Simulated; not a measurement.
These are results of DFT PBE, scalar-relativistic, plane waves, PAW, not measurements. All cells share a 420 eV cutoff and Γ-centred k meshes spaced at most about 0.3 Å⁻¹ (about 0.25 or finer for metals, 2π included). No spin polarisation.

Formation energies are uncorrected and refer to the elements' standard structures at the same level.

Temperature and zero-point effects are left out. The comparison covers the computed candidates alone. The reference form of As is held partly by dispersion forces, which this level lacks.

A search for Sc4As3 gave 5 distinct relaxed structures. Coordination counts As atoms around Sc (those within 1.25 times the shortest such distance or 1.15 times the sum of covalent radii; a slash parts the counts of unlike sites). Cells relaxed within their symmetry can be saddle points.

Problem. Which structure of Sc4As3 came out lowest?

Solution. The one with space group I-43d (No. 220), reached from: a cell proposed by chemical analogy. It has a = 8.178 Å, 19.5 Å³/atom, no gap on the mesh. Sc has 3 As at 2.71 Å, 3 As at 2.95 Å and 3 Sc at 3.16 Å; around As lie 4 Sc at 2.71 Å and 4 Sc at 2.95 Å. Its energy over the elements is −1.21 eV/atom. Whether it is stable depends on the other phases of the system, which aren't compared here. An observed structure of this formula, if there is one, may be missing.

```cif
data_structure
_symmetry_space_group_name_H-M 'I-43d'
_symmetry_Int_Tables_number 220
_cell_length_a 8.1782
_cell_length_b 8.1782
_cell_length_c 8.1782
_cell_angle_alpha 90.000
_cell_angle_beta 90.000
_cell_angle_gamma 90.000
_cell_volume 546.98
loop_
_atom_site_label
_atom_site_type_symbol
_atom_site_symmetry_multiplicity
_atom_site_Wyckoff_symbol
_atom_site_fract_x
_atom_site_fract_y
_atom_site_fract_z
_atom_site_occupancy
Sc1 Sc 16 c 0.93021 0.43021 0.06979 1
As1 As 12 a 0.25000 0.37500 0.00000 1
```

Problem. How much higher is the Pm-3m structure with 22.5 Å³/atom and coordination Sc 4/6 (reached from: random cell)?

Solution. 124 meV/atom. It has no gap on its mesh.

Problem. How much higher is the I4/mmm structure with 22.5 Å³/atom and coordination Sc 4/5 (reached from: a cell proposed by chemical analogy)?

Solution. 100 meV/atom. It has no gap on its mesh.

Some candidate types were left out of the draw beforehand, so a known form may be missing.
